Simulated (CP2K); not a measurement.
# How the settings of CP2K move a run on CdSe

Simulated with CP2K 2026.2. This is a test of settings. The cell was built from a prototype and was relaxed with r2SCAN in plane waves (unnamed code). Not every such cell is a known phase. All runs are without spin polarisation.

The symmetry is Fm-3m (No. 225, cubic); conventional cell a = 5.686 Å, 22.98 Å³ an atom. Around Cd lie 6 Se at 2.84 Å; around Se lie 6 Cd at 2.84 Å.

The base run uses PBE in the SZV-MOLOPT-SR basis.

```
&GLOBAL
 PROJECT run
 RUN_TYPE ENERGY_FORCE
 PRINT_LEVEL LOW
&END GLOBAL
&FORCE_EVAL
 METHOD QS
 STRESS_TENSOR ANALYTICAL
 &DFT
  BASIS_SET_FILE_NAME BASIS_MOLOPT
  POTENTIAL_FILE_NAME GTH_POTENTIALS
  &QS
   EXTRAPOLATION USE_GUESS
  &END QS
  &MGRID
   CUTOFF 350
   REL_CUTOFF 50
  &END MGRID
  &XC
   &XC_FUNCTIONAL PBE
   &END XC_FUNCTIONAL
  &END XC
  &KPOINTS
   SCHEME MONKHORST-PACK 5 5 5
   SYMMETRY F
   FULL_GRID F
  &END KPOINTS
  &SCF
   ADDED_MOS 8
   EPS_SCF 1e-6
   MAX_SCF 80
   &DIAGONALIZATION
   &END DIAGONALIZATION
   &MIXING
    METHOD BROYDEN_MIXING
    ALPHA 0.3
   &END MIXING
   &SMEAR
    METHOD FERMI_DIRAC
    ELECTRONIC_TEMPERATURE [K] 232
   &END SMEAR
   &PRINT
    &ITERATION_INFO
    &END ITERATION_INFO
   &END PRINT
  &END SCF
  &PRINT
   &BAND_STRUCTURE
    FILE_NAME bands.bs
    ADDED_MOS 6
    &KPOINT_SET
     UNITS B_VECTOR
     SPECIAL_POINT 0.00000000 0.00000000 0.00000000
     NPOINTS 0
    &END KPOINT_SET
    &KPOINT_SET
     UNITS B_VECTOR
     SPECIAL_POINT 0.50000000 0.00000000 0.50000000
     NPOINTS 0
    &END KPOINT_SET
    &KPOINT_SET
     UNITS B_VECTOR
     SPECIAL_POINT 0.62500000 0.25000000 0.62500000
     NPOINTS 0
    &END KPOINT_SET
    &KPOINT_SET
     UNITS B_VECTOR
     SPECIAL_POINT 0.37500000 0.37500000 0.75000000
     NPOINTS 0
    &END KPOINT_SET
    &KPOINT_SET
     UNITS B_VECTOR
     SPECIAL_POINT 0.50000000 0.50000000 0.50000000
     NPOINTS 0
    &END KPOINT_SET
    &KPOINT_SET
     UNITS B_VECTOR
     SPECIAL_POINT 0.50000000 0.25000000 0.75000000
     NPOINTS 0
    &END KPOINT_SET
    &KPOINT_SET
     UNITS B_VECTOR
     SPECIAL_POINT 0.18750000 0.18750000 0.37500000
     NPOINTS 0
    &END KPOINT_SET
   &END BAND_STRUCTURE
  &END PRINT
 &END DFT
 &SUBSYS
  &CELL
   A 4.02053261 0.00000000 0.00000000
   B 2.01026631 3.48188338 0.00000000
   C 2.01026631 1.16062779 3.28275113
  &END CELL
  &COORD
   SCALED
   Cd 0.00000000 0.00000000 0.00000000
   Se 0.50000000 0.50000000 0.50000000
  &END COORD
  &KIND Cd
   BASIS_SET SZV-MOLOPT-SR-GTH
   POTENTIAL GTH-PBE
  &END KIND
  &KIND Se
   BASIS_SET SZV-MOLOPT-SR-GTH
   POTENTIAL GTH-PBE
  &END KIND
 &END SUBSYS
 &PRINT
  &STRESS_TENSOR
  &END STRESS_TENSOR
  &FORCES
  &END FORCES
 &END PRINT
&END FORCE_EVAL
```

Command: `cp2k.psmp -i run.inp`. It took 3.4 s on 2 threads of Arm Neoverse V1, with other jobs on the host, peak memory 0.19 GiB.

It converged with no gap (an overlap of 0.34 eV at the points read) and a pressure of 5.99 GPa (positive in compression). Pressures on CP2K's grid carry noise of some tenths of a GPa.

Each further run moved one setting: KPOINTS (Monkhorst-Pack mesh); REL_CUTOFF (grid cutoff relative to the Gaussians, in Ry); EPS_SCF (SCF threshold); CUTOFF (density grid cutoff in Ry). Changes are from the base run, which isn't itself converged in every setting; energies of another Hamiltonian, functional, basis or charge aren't compared, and those at a high electronic temperature are mostly its entropy term. CP2K's gap is over the listed points.

| setting | how it ended | gap change (eV) | energy change (meV/atom) | pressure change (GPa) | time (s) |
| --- | --- | --- | --- | --- | --- |
| KPOINTS = 4x4x4 | converged | 0.02 | -16.6 | -0.05 | 2.9 |
| REL_CUTOFF = 30 | converged | 0.00 | -0.3 | 0.02 | 2.8 |
| EPS_SCF = 1e-4 | converged | 0.00 | 0.0 | 0.00 | 3 |
| CUTOFF = 120 | converged | 0.00 | -15.7 | 0.49 | 2.8 |
| KPOINTS = 2x2x2 | converged | -0.04 | 35.6 | -0.14 | 2.6 |
| EPS_SCF = 1e-2 (poor on purpose) | converged | 0.02 | 0.0 | -0.01 | 1.9 |

REL_CUTOFF = 30 changes nothing that matters here. EPS_SCF = 1e-4 changes nothing that matters here.

The runs are scalar-relativistic, without spin-orbit coupling.
